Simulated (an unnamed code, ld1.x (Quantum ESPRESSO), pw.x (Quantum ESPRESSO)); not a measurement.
**Pd (Z = 46) (fcc): variants of one PAW potential in the solid**

ld1.x (Quantum ESPRESSO) 7.5 input, shortened:

```
&input
   title='Pd', zed=46., rel=1, dft='PBE', iswitch=3,
   config='[Kr] 4d9 5s0 5p0'
 /
 &inputp
   pseudotype=3, lpaw=.true., tm=.true., lloc=-2, rcloc=2.95,
   nlcc=.true., new_core_ps=.true., rcore=1.35,
   which_augfun='PSQ', rmatch_augfun_nc=.true.
 /
6
5S  1  0   0.00   0.00  1.45  2.05  0.0
5S  1  0   0.00   4.30  1.45  2.05  0.0
5P  2  1   0.00   0.00  2.75  3.30  0.0
5P  2  1   0.00   1.60  2.75  3.30  0.0
4D  3  2   9.00   0.00  1.60  1.80  0.0
4D  3  2   0.00   4.00  1.60  1.80  0.0
 &test
   configts(1)='4d9 5s0 5p0'
 /
```

Crystal test: fcc Pd in pw.x 7.5, no spin, 14³ k-points, Fermi–Dirac smearing 0.01 Ry, cutoffs set for each file from its atomic test. The reference is all-electron LAPW (unnamed code) with the same functional, mesh and smearing; V0 and B0 come from Birch–Murnaghan fits to the pressures at five volumes. Errors are pseudo minus all-electron; Δ is the rms difference of the E(V) curves that follow from these fits, minima aligned, over ±6 % about the mean V0. Mesh and smearing are coarse, so the numbers serve the comparison and aren't converged zero-temperature values; the lattice is a test structure that the element need not adopt.

All-electron: a0 = 3.948 Å (V0 = 15.38 Å³/atom), B0 = 165.5 GPa.

Base: The largest radius (3.30 bohr) exceeds half the bond length (2.64 bohr), so the spheres overlap, which is one possible source of error among others. This is a poor potential for the solid. Atomic configuration tests: 2 of 7 tests not solved or not reliable. The logarithmic derivative shows an extra or strongly shifted pseudo pole above the reference energy (s near 0.68 Ry).

A dash in a converged row means that the minimum lies outside the volumes sampled.

| change | cutoffs (Ry) | pw.x | a0 (Å) | a0 error (%) | B0 error (%) | Δ (meV/atom) | mean pressure error (GPa) |
| --- | --- | --- | --- | --- | --- | --- | --- |
| base | 70/560 | converged | – | – | – | – | +11.20 |
| waves 4d (bound): rcut 1.26, rcutus 1.34 bohr; 4d channel at 4 Ry: rcut 1.26, rcutus 1.34 bohr | 120/900 | converged | 4.010 | +1.59 | -3.1 | 26.9 | +8.77 |
| waves 4d (bound): rcut 1.52, rcutus 1.62 bohr; 4d channel at 4 Ry: rcut 1.52, rcutus 1.62 bohr | 85/680 | converged | 4.011 | +1.60 | -3.0 | 27.1 | +8.83 |
| waves 4d (bound): rcut 1.60, rcutus 2.02 bohr; 4d channel at 4 Ry: rcut 1.60, rcutus 2.02 bohr | 55/440 | converged | – | – | – | – | +17.07 |
| waves 4d (bound): rcut 1.60, rcutus 2.22 bohr; 4d channel at 4 Ry: rcut 1.60, rcutus 2.22 bohr | 45/360 | failed (c_bands: too many bands are not converged) | – | – | – | – | – |
| waves 4d (bound): rcut 1.60, rcutus 2.66 bohr; 4d channel at 4 Ry: rcut 1.60, rcutus 2.66 bohr | 40/320 | failed (c_bands: too many bands are not converged) | – | – | – | – | – |

Time and hardware: 6 of the runs behind this took 0.83 to 2.4 s of wall time each (median 1.6 s), on one thread of Arm Neoverse V2. The hosts were shared with other jobs.
